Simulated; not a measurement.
# GdAg with hamiltonian.hubbard, scf.max_iter changed

Computed with a plane-wave PAW code (scalar-relativistic, PAW set soft_2): PBEsol, collinear spin, 420 eV cutoff, k-mesh 8×8×8. These are the settings of the reference run.

Cell:

```cif
data_structure
_symmetry_space_group_name_H-M 'P 1'
_symmetry_Int_Tables_number 1
_cell_length_a 3.6086
_cell_length_b 3.6086
_cell_length_c 3.6086
_cell_angle_alpha 90.000
_cell_angle_beta 90.000
_cell_angle_gamma 90.000
_cell_volume 46.99
loop_
_atom_site_label
_atom_site_type_symbol
_atom_site_fract_x
_atom_site_fract_y
_atom_site_fract_z
_atom_site_occupancy
Gd1 Gd 0.00000 0.00000 0.00000 1
Ag1 Ag 0.50000 0.50000 0.50000 1
```

The reference run of this cell is solved again as a single point with these keys changed:

| key | reference run | changed run |
| --- | --- | --- |
| hamiltonian.hubbard | not typed | {sites: [{species: Gd, l: f, u_eff: -5.0}]} |
| scf.max_iter | not typed | 60 |

**Question.** How does the changed run end?

**Answer.** 

| quantity | reference run | changed run |
| --- | --- | --- |
| pressure (GPa) | 0.0 | -1.3 |
| largest force (eV/Å) | 0.00 | 0.00 |
| gap on the mesh (eV) | 0.00 | 0.00 |
| moment of the cell (μB) | 7.17 | 0.00 |

The Hamiltonian isn't the same, so energies aren't compared. It took 55 iterations. The change was made on purpose as a fault (an enormous or negative U); the changed values aren't properties of GdAg.

Caveats: the reference run: Gd without a U keeps its half-filled shell, but its 4f levels lie too near the Fermi level; the reference run: open f or d shells may hold a state above the lowest; a single point, atoms not relaxed again; a change of U can also leave the f or d shell in another state.

Cost: of two timed runs behind this (inputs of 2 atoms), the shorter took 5.2 s of wall time and the longer 6.8 s, on 8 threads of Arm Neoverse V1. Among them: PBEsol cell relaxation, 6.8 s. Launch command: `dft run input.yaml --threads 8 --pin off --max-ram 14336MiB --backend cpu --events-out ev --progress --plain --runs-dir out`. The hosts were shared, and the program was a development build.
